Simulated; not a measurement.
Phases of MnGe at 270 GPa

Structure types of MnGe are relaxed in primitive cells with their symmetry kept at 270 GPa on PAW files, and LAPW takes those cells. The enthalpy is E + pV at zero temperature, without zero-point motion. Only the types listed were tried, and differences under about 5 meV/atom are mesh noise. The real phase may be another.

Computed with an electronic-structure code; functional PBE, scalar-relativistic. Settings: Fermi–Dirac smearing of 0.05 eV, spin-polarised from start moments Mn1 3 μB. Methods: LAPW: all electrons, basis error target 0.5 meV/atom; PAW: frozen-core files, cutoff 420 eV.

k meshes: rocksalt 17×17×17, CsCl 17×17×17, zincblende 15×15×15, WC 17×17×15.

Antiferromagnetic order, which Cr and Mn prefer near zero pressure, wasn't tried. The magnetic state is the one reached from the start moments; other orders weren't searched.

| start type | ends as | a, b, c (Å) | V (Å³/atom) | H − H(lowest), LAPW (meV/atom) | moment (μB/atom) |
| --- | --- | --- | --- | --- | --- |
| rocksalt | rocksalt, Fm-3m | 4.034, 4.034, 4.034 | 8.21 | ? | 0.40 |
| CsCl | CsCl, Pm-3m | 2.481, 2.481, 2.481 | 7.63 | 0.0 | 0.00 |
| zincblende | zincblende, F-43m | 4.253, 4.253, 4.253 | 9.61 | 6161.3 | 0.49 |
| WC | distorted WC, P-6m2 | 2.347, 2.347, 3.286 | 7.84 | ? | 0.00 |

**Question.** What belongs in the row "WC", column "H − H(lowest), LAPW (meV/atom)"?

**Answer.** 424.1.

**Question.** Fill in "H − H(lowest), LAPW (meV/atom)" for the row "rocksalt".

**Answer.** 1883.2.

**Question.** Split the lead of CsCl over distorted WC into energy and pV.

**Answer.** For distorted WC less CsCl: ΔE = +79.3 meV/atom, and p·ΔV = 270 GPa × +0.2046 Å³ × 6.242 meV/(GPa·Å³) = +344.8 meV/atom, together 424.1 meV/atom. CsCl wins on both counts.

Time and hardware: 8 timed runs behind this (inputs of 2 atoms) took 21 s to 3.2 min of wall time each (median 69 s), on 2 threads of Intel Xeon Platinum 8259CL (Skylake/Cascade Lake). Launch command: `dft run input.yaml --threads 2 --pin off --max-ram 7168MiB --backend cpu --events-out ev --progress --plain --runs-dir out`. The hosts were shared with other jobs. The program was a development build.
